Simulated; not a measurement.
A free-standing MXene monolayer of Ti2CO2 at its r2SCAN geometry, run at 3 levels of theory. The cell comes from a prototype generator: it can be a known phase or a hypothetical one. Spin polarisation is off.

The r2SCAN input:
```yaml
crystal:
  lattice:
    - [3.0185488761, 0.0, 0.0]
    - [-1.5092744381, 2.6141400093, 0.0]
    - [0.0, 0.0, 33.2]
  atoms:
    - { symbol: C, position: [0.0, 0.0, 0.3012048193] }
    - { symbol: Ti, position: [0.3333333333, 0.6666666667, 0.3405223637] }
    - { symbol: Ti, position: [0.6666666667, 0.3333333333, 0.2618872749] }
    - { symbol: O, position: [0.6666666667, 0.3333333333, 0.3674728539] }
    - { symbol: O, position: [0.3333333333, 0.6666666667, 0.2349367847] }
  periodic: [true, true, false]
kpoints:
  mp_grid: { grid: [12, 12, 1] }
  band_path:
    path:
      - [0.0, 0.0, 0.0]
      - [0.5, 0.0, 0.0]
      - [0.3333333333, 0.3333333333, 0.0]
      - [0.0, 0.5, 0.0]
    npoints: 1
hamiltonian:
  xc: r2scan
scf:
  occupations: { method: fixed }
  n_extra_bands: 5
output:
  forces: true
  stress: true
  eigenvalues: true
```

Main results, then, where recorded, the levels near the gap in eV from the Fermi energy (columns number the bands from 0), one row a point of the path (Γ, M, K, M):
```
Crystal: 5 atoms, lattice volume = 261.978 Å³
Symmetry: 12 space group operations
Space group: P-3m1 (ITA 164)
```
```
Basis set: ecut = 500 eV, 6769 PW (Γ)
Bands: 25, of which v1, the nominal top of the filled ones, is band 20 counted from 1 (19 counted from 0)
k-points: 19 of 144
Free energy (F): -6403.626874 eV
Fermi energy:    -5.935267 eV
--- Forces (eV/Å), atoms counted from 1 ---
  atom   1  C       0.00000      0.00000      0.00000
  atom   2  Ti      0.00000      0.00000    -0.00439
  atom   3  Ti      0.00000      0.00000      0.00439
  atom   4  O       0.00000      0.00000      0.00192
  atom   5  O       0.00000      0.00000    -0.00192
--- 2D stress c σ (N/m, compression-positive) ---
       -0.004123       0.000000       0.000000
        0.000000      -0.004123       0.000000
        0.000000       0.000000       0.000000
  P = ½ c Tr σ = -0.0041 N/m
```
```tsv
band_17	band_18	band_19	band_20	band_21	band_22
-1.188	0.000	0.000	0.839	0.839	1.680
-3.731	-2.010	-1.619	0.541	1.825	2.414
-3.304	-3.006	-3.006	1.351	1.801	1.801
-3.731	-2.010	-1.619	0.541	1.825	2.414
```

The r2SCAN gap is indirect, 0.54 eV (Γ to M), below the direct gap of 0.84 eV at Γ.

Question: Another run on the same cell gave
```
Basis set: ecut = 500 eV, 6769 PW (Γ)
Bands: 25, of which v1, the nominal top of the filled ones, is band 20 counted from 1 (19 counted from 0)
k-points: 7 of 36
hybrid outer 1: dexx = +3.227e-3 eV, tail = 2.96e-6 eV
hybrid outer 2: dexx = +1.233e-7 eV, tail = 1.73e-9 eV, Δε = 4.63e-4 eV, ΔF = 4.15e-3 eV/Å
Free energy (F): -6402.089491 eV
Fermi energy:    -6.238994 eV
--- Forces (eV/Å), atoms counted from 1 ---
  atom   1  C       0.00000      0.00000      0.00000
  atom   2  Ti      0.00000      0.00000    -0.01359
  atom   3  Ti      0.00000      0.00000      0.01359
  atom   4  O       0.00000      0.00000    -0.15409
  atom   5  O       0.00000      0.00000      0.15409
--- 2D stress c σ (N/m, compression-positive) ---
       -1.221842       0.000000       0.000000
        0.000000      -1.221842       0.000000
        0.000000       0.000000       0.000000
  P = ½ c Tr σ = -1.2218 N/m
```
```tsv
band_17	band_18	band_19	band_20	band_21	band_22
-1.292	0.000	0.000	1.382	1.382	2.330
-4.004	-2.174	-1.732	1.060	2.474	3.101
-3.531	-3.236	-3.236	1.968	2.449	2.449
-4.004	-2.174	-1.732	1.060	2.474	3.101
```
Which level of theory and mesh gave it?

Answer: It is r2SCANh, judged by the exchange loop and the size of the gap (a near hybrid could fit too), on 6×6×1; the blocks that differ from the first input, but for the band path:
```yaml
kpoints:
  mp_grid: { grid: [6, 6, 1] }
hamiltonian:
  xc: r2scanh
```
The r2SCANh gap is indirect, 1.06 eV (Γ to M), below the direct gap of 1.38 eV at Γ. With the atoms held, the mean in-plane stress is -1.2 N/m (compression positive). (The program warns that its thresholds are loose for a hybrid's stress.)

Question: In the first input these blocks are replaced (the band path and keys that only write files left aside):
```yaml
kpoints:
  mp_grid: { grid: [6, 6, 1] }
hamiltonian:
  xc: hse06
```
What comes out?

Answer:
```
Basis set: ecut = 420 eV, 5031 PW (Γ)
Bands: 25, of which v1, the nominal top of the filled ones, is band 20 counted from 1 (19 counted from 0)
k-points: 7 of 36
Exchange kernel: α = 0.2500, screened, ω = 0.2079 Å⁻¹, Wigner–Seitz truncation, v(0) = 1042.9041 eV·Å³, q-mesh 6×6×1
hybrid outer 1: dexx = +4.874e-2 eV, tail = 1.44e-4 eV
hybrid outer 2: dexx = +1.598e-5 eV, tail = 8.73e-8 eV, Δε = 4.17e-3 eV, ΔF = 2.35e-2 eV/Å
hybrid outer 3: dexx = +2.545e-8 eV, tail = 9.33e-9 eV, Δε = 1.50e-4 eV, ΔF = 1.72e-4 eV/Å
Free energy (F): -6389.215435 eV
Fermi energy:    -6.211716 eV
--- Forces (eV/Å), atoms counted from 1 ---
  atom   1  C       0.00000      0.00000      0.00000
  atom   2  Ti      0.00000      0.00000    -0.07448
  atom   3  Ti      0.00000      0.00000      0.07448
  atom   4  O       0.00000      0.00000    -0.22310
  atom   5  O       0.00000      0.00000      0.22310
--- 2D stress c σ (N/m, compression-positive) ---
       -2.121492       0.000000       0.000000
        0.000000      -2.121492       0.000000
        0.000000       0.000000       0.000000
  P = ½ c Tr σ = -2.1215 N/m
```
```tsv
band_17	band_18	band_19	band_20	band_21	band_22
-1.375	0.000	0.000	1.452	1.452	2.440
-4.199	-2.296	-1.812	1.061	2.618	3.302
-3.698	-3.395	-3.395	2.074	2.603	2.603
-4.199	-2.296	-1.812	1.061	2.618	3.302
```
HSE06 gives an indirect gap of 1.06 eV, from Γ to M; the least direct gap is 1.45 eV at Γ. With the atoms held, the mean in-plane stress is -2.1 N/m (compression positive). The stress of a hybrid is loosely converged here.

The hybrids run on coarser meshes, which limits their stresses and small splittings of levels.

Totals of different functionals can't be compared.

Timing: 6 timed runs behind this (inputs of 5 atoms) took 4.5 s to 3.3 min of wall time each (median 37 s), on 4 threads of Intel Xeon Platinum 8259CL (Skylake/Cascade Lake). Of these: r2SCAN single point, 8.1 s; r2SCAN relaxation, 41 s; HSE06 single point, 1.7 min; r2SCANh single point, 3.3 min. Launch command: `dft run input.yaml --threads 4 --pin off --max-ram 5529MiB --backend cpu --events-out ev --progress --plain --runs-dir out`. This isn't a like-for-like benchmark. The hosts were shared, so the times are rough. The program was a development build.
